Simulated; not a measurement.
# ZrAs in the zincblende structure

Level of theory: DFT, r²SCAN, scalar-relativistic, no spin polarisation; plane waves to 500 eV with PAW datasets, Γ-centred 10×10×10 mesh, 0.05 eV Gaussian smearing. The datasets are the program's generated set soft_2.

```
Zr As
1.0
     0.00000    3.01868    3.01868
     3.01868    0.00000    3.01868
     3.01868    3.01868    0.00000
Zr As
1 1
Direct
  0.00000 0.00000 0.00000
  0.25000 0.25000 0.25000
```

This is a trial structure; measured cells of the compound in the Crystallography Open Database are in space group P63/mmc.

Question: Which orbitals carry the states at the Fermi level, and how many states are there?

Answer: Within 0.1 eV of it: Zr 4d 91 % (shares among the projected shells). The density of states at the Fermi level is about 1.2 states/eV per cell, averaged over 0.3 eV.

Density of states (tetrahedra, averaged over 0.3 eV; states/eV per cell of 2 atoms; energy in eV from the Fermi level; projections on Löwdin-orthogonalised atomic orbitals, summed over sites):

```csv
E,total,Zr 4d,As 4p,Zr 5s,As 4s,Zr 4p
-4.90,0.00,0.00,0.00,0.00,0.00,0.00
-4.60,0.43,0.12,0.25,0.05,0.00,0.00
-4.30,2.65,0.62,1.63,0.31,0.02,0.02
-4.00,3.24,0.75,2.07,0.32,0.03,0.03
-3.70,0.37,0.12,0.22,0.02,0.00,0.00
-3.40,2.68,0.88,1.62,0.13,0.00,0.02
-3.10,5.09,1.96,2.99,0.07,0.00,0.04
-2.80,3.10,1.02,2.00,0.03,0.00,0.03
-2.50,2.21,0.47,1.67,0.01,0.00,0.03
-2.20,0.23,0.03,0.19,0.00,0.00,0.00
-1.90,0.00,0.00,0.00,0.00,0.00,0.00
-1.60,0.00,0.00,0.00,0.00,0.00,0.00
-1.30,0.00,0.00,0.00,0.00,0.00,0.00
-1.00,0.00,0.00,0.00,0.00,0.00,0.00
-0.70,1.25,1.05,0.05,0.01,0.03,0.00
-0.40,1.11,0.94,0.07,0.02,0.01,0.00
-0.10,1.14,0.98,0.08,0.02,0.01,0.00
0.20,1.47,1.33,0.07,0.02,0.00,0.00
0.50,1.70,1.58,0.06,0.01,0.00,0.00
0.80,3.16,2.91,0.10,0.04,0.01,0.00
1.10,3.31,2.99,0.10,0.07,0.02,0.00
1.40,3.35,2.79,0.23,0.10,0.04,0.00
1.70,1.68,1.30,0.21,0.04,0.01,0.00
2.00,0.59,0.37,0.12,0.02,0.02,0.00
2.30,1.17,0.78,0.17,0.04,0.07,0.00
2.60,1.85,1.21,0.27,0.07,0.13,0.00
2.90,2.24,1.33,0.41,0.13,0.16,0.01
3.20,2.14,1.26,0.54,0.05,0.09,0.01
3.50,2.47,1.44,0.71,0.02,0.07,0.01
3.80,1.50,0.82,0.42,0.05,0.07,0.00
4.10,1.20,0.58,0.32,0.11,0.08,0.00
```

The calculation's cell holds 27 valence electrons, an odd number. Without magnetic order each band takes two, so one stays part-filled and the crystal must be a metal. (Only strong correlation, outside this picture, could make a Mott insulator of it.) A formal count (Zr⁴⁺, As³⁻) leaves 1 electron a formula unit beyond the anions' closed shells. It goes into the bands above the anion p states, which fits the metal found.

Spin polarisation wasn't tried.

Cost: the r2SCAN single point behind this (2 atoms in its input) took 33 s of wall time on 2 threads of Arm Neoverse V2, with a peak memory of 0.51 GiB. Launch command: `dft run input.yaml --threads 2 --pin off --max-ram 2662MiB --backend cpu --events-out ev --progress --plain --runs-dir out`. The host was shared, and the program was a development build.
